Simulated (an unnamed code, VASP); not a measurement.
# Two plane-wave programs on ZrH6

```xyz
7
Lattice="3.3689 0.0000 0.0000 0.0000 3.3689 0.0000 0.0000 0.0000 3.3689" Properties=species:S:1:pos:R:3 pbc="T T T"
Zr    1.6844    1.6844    1.6844
H     0.0000    0.0000    2.1936
H     0.0000    0.0000    1.1753
H     0.0000    2.1936    0.0000
H     0.0000    1.1753    0.0000
H     1.1753    0.0000    0.0000
H     2.1936    0.0000    0.0000
```

Change from the starting cell: species swapped into the CeB6 type (Pm-3m, No. 221).

Alike in both runs: functional PBE; k mesh 12 × 12 × 12; occupations gaussian, width 0.1 eV; no spin polarisation.

The unnamed code relaxed the structure, and its values are those at the end. VASP's run is a single point on that final structure, the one shown.

|  | VASP | unnamed code |
| --- | --- | --- |
| version | VASP 6.6.1 | unnamed code |
| potentials or method | VASP PAW PBE potentials, release 64 (Zr_sv, H) | scalar-relativistic, plane waves, PAW |
| plane-wave cutoff (eV) | 520 | 420 |
| valence electrons in the cell | 18 | 18 |

The unnamed code gave:

- gap on the k mesh at the Fermi level (eV): none
- pressure (GPa): 0.0

Which values does VASP return?

gap on the k mesh at the Fermi level (eV): none; pressure (GPa): -0.3.

A gap of «none» marks a metal or a gap that the smearing closes.

Cost of the runs:

- unnamed code: 12 s of wall time on 1 thread of an Intel Xeon Platinum 8375C (Ice Lake), started by `dft run input.yaml --threads 1 --pin off --max-ram 2048MiB --backend cpu --events-out ev --progress --plain --runs-dir out`.

Each time is that of a single run on a shared host, so it is rough. The unnamed code's time covers its whole relaxation, of 5 steps. The unnamed code was a development build. These times show the scale of the cost.
